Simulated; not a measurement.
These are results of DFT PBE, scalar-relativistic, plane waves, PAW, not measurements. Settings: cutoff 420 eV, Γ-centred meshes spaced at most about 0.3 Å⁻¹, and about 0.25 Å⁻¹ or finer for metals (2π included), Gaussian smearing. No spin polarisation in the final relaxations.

All energies are static (0 K, no zero-point motion).

Two relaxed structures of Sc₃B₂P:

1.

```
CELL_PARAMETERS angstrom
4.70490 0.00000 0.00000
0.00000 4.70490 0.00000
0.00000 0.00000 5.03658
ATOMIC_POSITIONS crystal
Sc 0.00000 0.00000 0.00000
Sc 0.00000 0.50000 0.50000
Sc 0.50000 0.00000 0.50000
B 0.50000 0.50000 0.84263
B 0.50000 0.50000 0.15737
P 0.00000 0.00000 0.50000
```

2.

```
CELL_PARAMETERS angstrom
3.14239 0.00000 0.00000
0.00000 3.14239 0.00000
0.00000 0.00000 11.47465
ATOMIC_POSITIONS crystal
Sc 0.00000 0.00000 0.77271
Sc 0.00000 0.00000 0.22729
Sc 0.50000 0.50000 0.50000
B 0.50000 0.50000 0.69448
B 0.50000 0.50000 0.30552
P 0.00000 0.00000 0.00000
```

Task: Which form is favoured at zero pressure, and by what margin per atom?

Result: Cell 1 is lower, by 0.35 eV/atom. Cell 1 has space group P4/mmm (No. 123), 18.6 Å³/atom and no gap on its mesh; cell 2 has space group P4/mmm (No. 123), 18.9 Å³/atom and no gap. Counting B or P atoms around Sc (for each partner element, those within 1.25 times its shortest distance or 1.15 times the sum of covalent radii, where it is the nearest in units of that sum or under 1.3; a plus sign parts groups by distance over the sum of covalent radii; a slash parts the counts of unlike sites), cell 1 has Sc 2/2+4 and cell 2 has Sc 2/5. Cell 1 holds B–B pairs (shortest 1.59 Å); in cell 2 the shortest B–B distance is 3.14 Å. In cell 1, around Sc on a site of symmetry 4/mmm lie 2 P at 2.52 Å; B is surrounded by 1 B at 1.59 Å; P has 4 Sc at 2.35 Å and 2 Sc at 2.52 Å; 1 more site not described. In cell 2, Sc on a site of symmetry 4mm is surrounded by 4 B at 2.40 Å, 1 P at 2.61 Å and 4 Sc at 3.14 Å; B is surrounded by 1 Sc at 2.23 Å and 4 Sc at 2.40 Å; P has 2 Sc at 2.61 Å and 4 P at 3.14 Å; 1 more site not described. Both come from invented guesses. A third cell relaxed alike, in R-3m, lies 119 meV/atom below the lower of the two.

Cells relaxed within their symmetry can be saddle points.

Timing: 3 of the runs behind this (PBE cell relaxation; inputs of 6 atoms) took 2.5 to 5.4 min of wall time each, on one thread of Intel Xeon at 2.5 GHz (Skylake/Cascade Lake). Launch command: `dft run input.yaml --threads 1 --pin off --max-ram 2560MiB --backend cpu --events-out ev --progress --plain --runs-dir out`. The hosts were shared with other jobs. The program was a development build.
